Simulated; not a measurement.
Theory: DFT PBE, scalar-relativistic, plane waves, PAW. Settings: cutoff 420 eV, Γ-centred meshes spaced at most about 0.3 Å⁻¹, and about 0.25 Å⁻¹ or finer for metals (2π included), Gaussian smearing. No spin polarisation.

All energies are static (0 K, no zero-point motion).

**Question.** Which of these relaxed structures of Cs₃LaF₂ is the lowest in energy?
1.

```
Cs La F
1.0
     8.46569    0.00000    0.00000
    -4.23284    7.33150    0.00000
     0.00000    0.00000    3.72048
Cs La F
3 1 2
Direct
  0.50000 0.00000 0.00000
  0.00000 0.50000 0.00000
  0.50000 0.50000 0.00000
  0.00000 0.00000 0.50000
  0.33333 0.66667 0.50000
  0.66667 0.33333 0.50000
```

2.

```
Cs La F
1.0
     6.07516    0.00000    0.00000
     0.00000    6.07516    0.00000
     0.00000    0.00000    8.55264
Cs La F
3 1 2
Direct
  0.00000 0.50000 0.00000
  0.50000 0.00000 0.00000
  0.50000 0.50000 0.50000
  0.50000 0.50000 0.00000
  0.00000 0.00000 0.50000
  0.00000 0.00000 0.00000
```

3.

```
Cs La F
1.0
     3.83878    0.00000    0.00000
     0.00000    3.83878    0.00000
     0.00000    0.00000   16.02840
Cs La F
3 1 2
Direct
  0.00000 0.00000 0.64525
  0.00000 0.00000 0.41171
  0.50000 0.50000 0.89422
  0.50000 0.50000 0.16695
  0.00000 0.00000 0.81911
  0.50000 0.50000 0.56275
```

**Answer.** 3. The next of these, cell 1, lies 85 meV/atom higher. Forms: cell 3 P4mm; cell 1 P6/mmm; cell 2 P4/mmm. Counting F atoms around Cs and La (those within 1.25 times the shortest such distance or 1.15 times the sum of covalent radii, 1.27 where that leaves under three; a plus sign parts nearer from farther groups; the shortest distance is added where it exceeds 1.18 times the sum of covalent radii; a slash parts the counts of unlike sites): cell 3 has Cs 4/4 from 3.6 Å/5, La 5+4 from 6.2 Å; cell 1 has Cs 4, La 6 from 4.9 Å; cell 2 has Cs 2/4 from 4.3 Å, La 4 from 4.3 Å. All come from invented guesses.

Cells relaxed within their symmetry can be saddle points. Some candidate types were left out of the draw beforehand, so a known form may be missing.
